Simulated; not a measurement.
Method: DFT PBE, scalar-relativistic, plane waves, PAW. Settings: cutoff 420 eV, Γ-centred meshes spaced at most about 0.3 Å⁻¹, and about 0.25 Å⁻¹ or finer for metals (2π included), Gaussian smearing. No spin polarisation.

These are static total energies at zero pressure.

Two forms of Ge3Te2Pt were relaxed alike.

A.

```cif
data_structure
_symmetry_space_group_name_H-M 'I4/mmm'
_symmetry_Int_Tables_number 139
_cell_length_a 5.1512
_cell_length_b 5.1512
_cell_length_c 11.3561
_cell_angle_alpha 90.000
_cell_angle_beta 90.000
_cell_angle_gamma 90.000
_cell_volume 301.33
loop_
_atom_site_label
_atom_site_type_symbol
_atom_site_symmetry_multiplicity
_atom_site_Wyckoff_symbol
_atom_site_fract_x
_atom_site_fract_y
_atom_site_fract_z
_atom_site_occupancy
Ge1 Ge 4 c 0.00000 0.50000 0.00000 1
Ge2 Ge 2 a 0.00000 0.00000 0.00000 1
Te1 Te 4 e 0.50000 0.50000 0.24068 1
Pt1 Pt 2 b 0.50000 0.50000 0.00000 1
```

B.

```cif
data_structure
_symmetry_space_group_name_H-M 'P6/mmm'
_symmetry_Int_Tables_number 191
_cell_length_a 5.3496
_cell_length_b 5.3496
_cell_length_c 5.8259
_cell_angle_alpha 90.000
_cell_angle_beta 90.000
_cell_angle_gamma 120.000
_cell_volume 144.39
loop_
_atom_site_label
_atom_site_type_symbol
_atom_site_symmetry_multiplicity
_atom_site_Wyckoff_symbol
_atom_site_fract_x
_atom_site_fract_y
_atom_site_fract_z
_atom_site_occupancy
Ge1 Ge 3 f 0.00000 0.50000 0.00000 1
Te1 Te 2 d 0.66667 0.33333 0.50000 1
Pt1 Pt 1 b 0.00000 0.00000 0.50000 1
```

**Question.** Which is lower in energy, and by how much?

**Answer.** A is lower, by 0.37 eV/atom. A has space group I4/mmm (No. 139), 25.1 Å³/atom and no gap on its mesh; B has space group P6/mmm (No. 191), 24.1 Å³/atom and no gap. A holds Ge–Ge nets (shortest 2.58 Å); in B the shortest Ge–Ge distance is 2.67 Å, near bonding range too. Even the lower one lies +0.18 eV/atom against the reference forms of the elements (uncorrected), so neither is stable at this level. In A, Ge on a site of symmetry mmm has 2 Ge at 2.58 Å and 2 Pt at 2.58 Å; Te has 1 Pt at 2.73 Å and 1 Ge at 2.94 Å; Pt is surrounded by 4 Ge at 2.58 Å and 2 Te at 2.73 Å; 1 more site not described. In B, Ge is surrounded by 4 Ge at 2.67 Å and 4 Te at 3.30 Å; around Te lie 3 Pt at 3.09 Å, 3 Te at 3.09 Å and 6 Ge at 3.30 Å; around Pt lie 6 Te at 3.09 Å. Both come from invented guesses. The lowest form computed isn't among them: it has space group P4/mmm (No. 123), 22.9 Å³/atom and lies 69 meV/atom below the best shown.

No dispersion correction is applied, so the spacing and binding between layers, chains or molecules are poorly described (P6/mmm), and this can change margins and order among such cells. These runs have no spin–orbit coupling, which can matter for Pt and Te. Cells relaxed within their symmetry can be saddle points. Some types were kept out of the candidates beforehand, so the set may lack a known form.
